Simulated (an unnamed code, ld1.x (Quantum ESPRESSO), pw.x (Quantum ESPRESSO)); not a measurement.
# beryllium (Be): does the TM potential hold in the solid?

| Item | Value |
| --- | --- |
| Element | Be |
| Generator | ld1.x (Quantum ESPRESSO) 7.5 |
| Type | norm-conserving Troullier–Martins (Kleinman–Bylander form) |
| Functional | PBE |
| Relativity | scalar-relativistic |
| Frozen core | [He] |
| Valence charge | 2 |
| Reference configuration | 2s2 2p0 |
| Partial waves | 2s (bound): rc 1.65 bohr; 2p (bound, empty): rc 2.90 bohr; 3d channel at 0.5 Ry: rc 2.20 bohr |
| Local potential | all-electron potential smoothed inside 2.70 bohr (lloc = -1) |
| Core correction | none |

Atomic tests: cutoffs needed: 10 Ry and 25 Ry (the cutoffs (Ry, on a coarse ladder) from which the occupation-weighted sum of valence levels, in a spherical-Bessel basis at the reference potential, stays within 10 and 1 mRy of its value at 400 Ry); ghost test: no extra level below or beside the all-electron valence levels (s, p, d, f tested) (spherical-Bessel basis up to 400 Ry, 20 bohr box); largest excitation error: -50 meV (all-electron minus pseudo) for 2s0 2p1, out of 5 test configurations.

Crystal test: fcc Be in pw.x 7.5, no spin, 18³ k-points, Fermi–Dirac smearing 0.01 Ry, cutoffs 35/140 Ry. The reference is all-electron LAPW (unnamed code) with the same functional, mesh and smearing; V0 and B0 come from Birch–Murnaghan fits to the pressures at five volumes. Errors are pseudo minus all-electron; Δ is the rms difference of the E(V) curves that follow from these fits, minima aligned, over ±6 % about the mean V0. Mesh and smearing are coarse, so the numbers serve the comparison and aren't converged zero-temperature values; the lattice is a test structure that the element need not adopt.

All-electron: a0 = 3.160 Å (V0 = 7.89 Å³/atom), B0 = 119.0 GPa.

How far does the potential miss the all-electron equation of state?

mean pressure error (GPa): -5.86. The pressure does not cross zero within the volumes sampled, so no fit is given. The largest radius (2.90 bohr) exceeds half the bond length (2.11 bohr), so the spheres overlap, which is one possible source of error among others. This is a poor potential for the solid.

| V (Å³/atom) | P all-electron (GPa) | P pseudo (GPa) |
| --- | --- | --- |
| 7.518 | 6.22 | -0.82 |
| 7.716 | 2.75 | -3.63 |
| 7.914 | -0.36 | -6.16 |
| 8.112 | -3.15 | -8.42 |
| 8.310 | -5.65 | -10.46 |

At the middle volume, how do free energy and pressure move when the wave cutoff is lowered (ecutrho kept at four times it)?

```json
{"cutoff (Ry)": "16", "shift of F (meV/atom)": "+7.2", "shift of P (GPa)": "+0.01"}
{"cutoff (Ry)": "21", "shift of F (meV/atom)": "+5.2", "shift of P (GPa)": "+0.09"}
{"cutoff (Ry)": "28", "shift of F (meV/atom)": "+2.5", "shift of P (GPa)": "-0.05"}
```

The run at the middle volume (195 k-points, 5 iterations) took about 3 s on one core of a shared host (Intel(R) Xeon(R) Processor @ 2.60GHz, 24 threads, 32 GiB, load 8).
